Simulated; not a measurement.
CdHgTe2 as one 4-atom ordering on the zincblende lattice was relaxed with r2SCAN, strained in 2 ways (changes of length per length), its atoms relaxed again with r2SCAN, and run with PBE in a plane-wave code. No spin polarisation. The prototype was imposed, so other structures may be more stable.

Isotropic +1.2 % on every length. Input:
```yaml
crystal:
  lattice:
    - [4.7041005528, 0.0, 0.0]
    - [0.0, 4.7041005528, 0.0]
    - [0.0, 0.0, 6.6280570965]
  atoms:
    - { symbol: Cd, position: [0.0, 0.0, 0.0] }
    - { symbol: Te, position: [0.0, 0.5, 0.2488625337] }
    - { symbol: Hg, position: [0.5, 0.5, 0.5] }
    - { symbol: Te, position: [0.5, 0.0, 0.7511374663] }
kpoints:
  mp_grid: { grid: [6, 6, 4] }
  band_path:
    path:
      - [0.0, 0.0, 0.0]
      - [0.0, 0.5, 0.0]
      - [0.5, 0.5, 0.0]
      - [0.0, 0.0, 0.5]
      - [0.0, 0.5, 0.5]
      - [0.5, 0.5, 0.5]
    npoints: 1
hamiltonian:
  xc: pbe
scf:
  occupations: { method: fermi_dirac, width: 0.02 }
  n_extra_bands: 5
output:
  forces: true
  stress: true
  eigenvalues: true
```

Main results, then levels in eV from the Fermi energy at the points of the path (names of the unstrained zone, bands numbered from 0):
```
Crystal: 4 atoms, lattice volume = 146.669 Å³
Basis set: ecut = 420 eV, 2879 PW (Γ)
Symmetry: 8 space group operations
Space group: P-4m2 (ITA 115)
k-points: 30 of 144 (time reversal used)
Free energy (F): -36029.065764 eV
Fermi energy:    6.967059 eV
--- Forces (eV/Å), atoms counted from 1 ---
  atom   1  Cd      0.00000      0.00000      0.00000
  atom   2  Te      0.00000      0.00000    -0.02021
  atom   3  Hg      0.00000      0.00000      0.00000
  atom   4  Te      0.00000      0.00000      0.02021
--- Stress (GPa, compression-positive) ---
       -0.116506       0.000000       0.000000
        0.000000      -0.116506       0.000000
        0.000000       0.000000      -0.114523
  P = ⅓ Tr σ = -0.1158 GPa (-1.158 kbar)
```
```tsv
point	band_32	band_33	band_34	band_35	band_36	band_37	band_38
Γ	-1.811	-0.203	-0.016	-0.014	-0.014	2.310	2.725
X	-2.050	-1.966	-0.886	-0.713	2.168	2.770	5.006
M	-1.842	-1.790	-1.790	-1.731	1.877	2.703	2.727
Z	-1.164	-1.164	-0.928	-0.928	1.972	2.593	3.218
R	-0.874	-0.814	-0.703	-0.675	0.826	1.602	5.079
A	-2.169	-2.099	-2.087	-2.087	3.091	3.807	4.685
```

With PBE the gap closes, the bands meeting at Γ. At this geometry PBE finds -0.12 GPa, compression counted positive: its own equilibrium volume is smaller.

**Question.** Biaxial -3.01 % in x and y, z held gives these blocks instead:
```yaml
crystal:
  lattice:
    - [4.5084062511, 0.0, 0.0]
    - [0.0, 4.5084062511, 0.0]
    - [0.0, 0.0, 6.5494635341]
  atoms:
    - { symbol: Cd, position: [0.0, 0.0, 0.0] }
    - { symbol: Te, position: [0.0, 0.5, 0.2487723038] }
    - { symbol: Hg, position: [0.5, 0.5, 0.5] }
    - { symbol: Te, position: [0.5, 0.0, 0.7512276962] }
```
What comes out?

**Answer.**
```
Crystal: 4 atoms, lattice volume = 133.123 Å³
Basis set: ecut = 420 eV, 2597 PW (Γ)
Symmetry: 8 space group operations
Space group: P-4m2 (ITA 115)
k-points: 30 of 144 (time reversal used)
Free energy (F): -36028.911347 eV
Fermi energy:    8.431780 eV
--- Forces (eV/Å), atoms counted from 1 ---
  atom   1  Cd      0.00000      0.00000      0.00000
  atom   2  Te      0.00000      0.00000    -0.02927
  atom   3  Hg      0.00000      0.00000      0.00000
  atom   4  Te      0.00000      0.00000      0.02927
--- Stress (GPa, compression-positive) ---
        4.188291       0.000000       0.000000
        0.000000       4.188291       0.000000
        0.000000       0.000000       3.753117
  P = ⅓ Tr σ = 4.0432 GPa (40.432 kbar)
```
```tsv
point	band_32	band_33	band_34	band_35	band_36	band_37	band_38
Γ	-2.122	-0.137	-0.021	-0.021	-0.003	2.414	2.549
X	-2.554	-2.459	-1.016	-0.836	2.360	2.963	4.895
M	-2.306	-2.205	-2.198	-2.198	1.732	2.416	2.416
Z	-1.377	-1.377	-1.112	-1.112	2.180	2.799	3.047
R	-1.085	-1.007	-0.982	-0.797	0.809	1.629	4.883
A	-2.647	-2.549	-2.549	-2.528	3.208	3.926	4.499
```
With PBE the gap is 0.02 eV and direct, at Γ. (With 0.02 eV of smearing so small a gap leaves both edges partly filled, and it could close between the points sampled.) The mean pressure at these positions is +4.04 GPa, compression counted positive.

Spin-orbit coupling is left out; in compounds of Pb, Bi, Tl or Hg it can lower a gap by up to about 1 eV, split its edges or invert the bands.

Time and hardware: of two timed runs behind this (PBE single point; inputs of 4 atoms), the shorter took 5.5 s of wall time and the longer 5.8 s, on 4 threads (processor not recorded). The program was a development build.
